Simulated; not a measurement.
Computed with DFT PBE, scalar-relativistic, plane waves, PAW. Settings: cutoff 420 eV, Γ-centred meshes spaced at most about 0.3 Å⁻¹, and about 0.25 Å⁻¹ or finer for metals (2π included), Gaussian smearing. No spin polarisation.

All energies are static (0 K, no zero-point motion).

Two forms of Ir₂Ru were relaxed alike.

A.

```
Ru Ir
1.0
     2.72052    0.00000    0.00000
    -1.36026    2.35604    0.00000
     0.00000    0.00000    6.67436
Ru Ir
1 2
Direct
  0.00000 0.00000 0.00000
  0.33333 0.66667 0.67198
  0.66667 0.33333 0.32802
```

B.

```
Ru Ir
1.0
     2.74209    0.00000    0.00000
    -1.37104    2.37472    0.00000
     0.00000    0.00000   13.15563
Ru Ir
2 4
Direct
  0.00000 0.00000 0.66520
  0.00000 0.00000 0.33480
  0.00000 0.00000 0.00000
  0.33333 0.66667 0.82910
  0.33333 0.66667 0.17090
  0.33333 0.66667 0.50000
```

Task: Which form is favoured at zero pressure, and by what margin per atom?

Result: A is lower, by 17 meV/atom. A has Ru and Ir ordered on fcc sites, space group P-3m1 (No. 164), 14.3 Å³/atom and no gap on its mesh; B has Ru and Ir ordered on hcp sites, space group P-6m2 (No. 187), 14.3 Å³/atom and no gap. In A, Ru is surrounded by 6 Ir at 2.69 Å and 6 Ru at 2.72 Å; Ir has 3 Ru at 2.69 Å and 9 Ir at 2.72–2.78 Å. In B, Ru has 6 Ir at 2.67–2.69 Å and 6 Ru at 2.74 Å; Ir on a site of symmetry -6m2 has 12 Ir at 2.74–2.75 Å; Ir on a site of symmetry 3m has 3 Ru at 2.67 Å and 9 Ir at 2.74–2.75 Å; 1 more site not described. Both come from invented guesses. Shaken at random and relaxed again, A came back. Checks on A: no imaginary mode at Γ (other wave vectors untested).

For metals, differences of a few meV/atom aren't resolved. Spin–orbit coupling, which can matter for Ir, is left out. Cells without such a test can be saddle points.
